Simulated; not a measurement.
**NbMo$_{3}$S$_{8}$: relaxed-ion elastic tensor**

Theory: DFT PBE, scalar-relativistic, plane waves, PAW. Cutoff 420 eV, 12×12×2 k-points (Γ-centred), Fermi-Dirac smearing of 0.15 eV. No spin polarisation.

The cell, relaxed at this level:
```yaml
crystal:
  lattice:
    - [3.25378, 0.00000, 0.00000]
    - [-1.62689, 2.81785, 0.00000]
    - [0.00000, 0.00000, 27.05941]
  atoms:
    - { symbol: Nb, position: [0.00000, 0.00000, 0.50000] }
    - { symbol: Mo, position: [0.00000, 0.00000, 0.00000] }
    - { symbol: Mo, position: [0.00000, 0.00000, 0.25185] }
    - { symbol: Mo, position: [0.00000, 0.00000, 0.74815] }
    - { symbol: S, position: [0.33333, 0.66667, 0.05743] }
    - { symbol: S, position: [0.33333, 0.66667, 0.30926] }
    - { symbol: S, position: [0.33333, 0.66667, 0.55899] }
    - { symbol: S, position: [0.33333, 0.66667, 0.80558] }
    - { symbol: S, position: [0.66667, 0.33333, 0.19442] }
    - { symbol: S, position: [0.66667, 0.33333, 0.44101] }
    - { symbol: S, position: [0.66667, 0.33333, 0.69074] }
    - { symbol: S, position: [0.66667, 0.33333, 0.94257] }
```

It was reached by relaxing an invented guess, and it needn't be the stable form of this composition. In a metal, frequencies and elastic constants depend on the k mesh and the smearing, soft modes and shear constants most. No dispersion correction is applied, so modes and constants that involve weak contacts between layers, chains or molecules come out too soft.

(1) Give the relaxed-ion elastic constants (GPa, Voigt order xx yy zz yz xz xy, on the Cartesian axes of the cell above).

(2) Is the crystal stable against homogeneous strain?

Results:

(1)
C11 = 136.4, C12 = 6.4, C13 = 3.1, C14 = -0.5, C22 = 136.4, C23 = 3.1, C24 = 0.5, C33 = 3.8, C44 = 1.0, C55 = 1.0, C56 = -0.5, C66 = 65.0 GPa; the others vanish.

(2) Too close to call: the least eigenvalue is 1.0 GPa, within what the k mesh leaves open in a metal.

The PBE elastic-constant run behind this (12 atoms in its input) took 4.8 min of wall time on 4 threads of AMD EPYC 9B45 (Zen 5), with a peak memory of 1.7 GiB. Command: `dft run input.yaml --threads 4 --pin off --max-ram 8192MiB --backend cpu --events-out ev --progress --plain --runs-dir out`. The host was shared, so the time is rough. The program was a development build.
